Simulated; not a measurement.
Theory: DFT PBE, scalar-relativistic, plane waves, PAW. Settings: cutoff 420 eV, Γ-centred meshes spaced at most about 0.3 Å⁻¹, and about 0.25 Å⁻¹ or finer for metals (2π included), Gaussian smearing. No spin polarisation.

All energies are static (0 K, no zero-point motion).

Compare these two cells of Hf4Ge2W, each relaxed at this level.

A.

```
Hf Ge W
1.0
    -1.73523    1.73523   11.03876
     1.73523   -1.73523   11.03876
     1.73523    1.73523  -11.03876
Hf Ge W
4 2 1
Cartesian
  0.0000 0.0000 9.4905
  0.0000 0.0000 12.5870
  0.0000 0.0000 15.6408
  0.0000 0.0000 6.4368
  0.0000 0.0000 3.0589
  0.0000 0.0000 19.0186
  0.0000 0.0000 0.0000
```

B.

```
Hf Ge W
1.0
     6.27812    0.00000    0.00000
     0.00000    6.27812    0.00000
     0.00000    0.00000    3.51682
Hf Ge W
4 2 1
Cartesian
  1.6172 1.6172 0.0000
  4.6609 4.6609 0.0000
  4.6609 1.6172 0.0000
  1.6172 4.6609 0.0000
  3.1391 0.0000 1.7584
  0.0000 3.1391 1.7584
  0.0000 0.0000 1.7584
```

**Question.** Which is lower in energy, and by how much?

**Answer.** A is lower, by 143 meV/atom. A has space group I4/mmm (No. 139), 19.0 Å³/atom and no gap on its mesh; B has space group P4/mmm (No. 123), 19.8 Å³/atom and no gap. Counting Hf or W atoms around Ge (for each partner element, those within 1.25 times its shortest distance or 1.15 times the sum of covalent radii, where it is the nearest in units of that sum or under 1.3; a plus sign parts groups by distance over the sum of covalent radii), A has Ge 10 and B has Ge 8+2. The denser one is the lower, and pressure would at first widen the difference. In A, Hf on its first site has 4 Ge at 2.88 Å, 4 W at 2.90 Å, 2 Hf at 3.05–3.10 Å and 4 Hf at 3.47 Å; around Ge lie 8 Hf at 2.88–2.90 Å, 1 W at 3.06 Å, 1 Hf at 3.38 Å and 4 Ge at 3.47 Å; W is surrounded by 8 Hf at 2.90 Å, 2 Ge at 3.06 Å and 4 W at 3.47 Å; 1 more site not described. In B, Hf is surrounded by 4 Ge at 2.83 Å, 2 W at 2.88 Å, 2 Hf at 3.04 Å, 2 Hf at 3.23 Å and 2 Hf at 3.52 Å; around Ge lie 8 Hf at 2.83 Å, 2 W at 3.14 Å and 2 Ge at 3.52 Å; W is surrounded by 8 Hf at 2.88 Å, 4 Ge at 3.14 Å and 2 W at 3.52 Å. Both come from invented guesses.

These runs have no spin–orbit coupling, which can matter for Hf and W. Cells relaxed within their symmetry can be saddle points.
